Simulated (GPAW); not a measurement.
The system is VAs.

```
V As
1.0
     3.06811    0.00000    0.00000
     0.00000    3.06811    0.00000
     0.00000    0.00000    3.06811
V As
1 1
Direct
  0.00000 0.00000 0.00000
  0.50000 0.50000 0.50000
```

The cell was built by a generator and needn't be a form met in nature.

Base run:

* Program: GPAW 26.7.0
* Functional: r2SCAN
* Potentials or basis: GPAW PAW data sets (gpaw-data 1.2.1)
* Cutoff: 600 eV
* Basis: pw
* k mesh: 7 × 7 × 7
* Occupations: fermi-dirac, width 0.05 eV
* Spin: collinear spin, ferromagnetic start
* Starting moments: [2.0, 0.0] μB

Its results: band gap on the k mesh none (metal or under the smearing width); pressure -0.6 GPa; net moment 0.00 μB per cell.

Question: The run is repeated on the same cell with these changes: hubbard terms from none to V d U = 5 eV. What comes out?

Answer: Band gap on the k mesh none (metal or under the smearing width); pressure 31.4 GPa; net moment 2.95 μB per cell; site moments V +2.75; As -0.21 μB.

Caveats: the PAW data sets were made with another functional, which shifts forces and pressure a little; the pressure on the cell as given is tens of GPa (some runs); the U is typed as a test and isn't derived for this compound (some runs).

Not every run made on this cell is shown here.

Run times: of two timed runs behind this (inputs of 2 atoms), the shorter took 2.1 min of wall time and the longer 2.5 min, on one thread of Arm Neoverse V1. The hosts were shared with other jobs, which can slow a run.
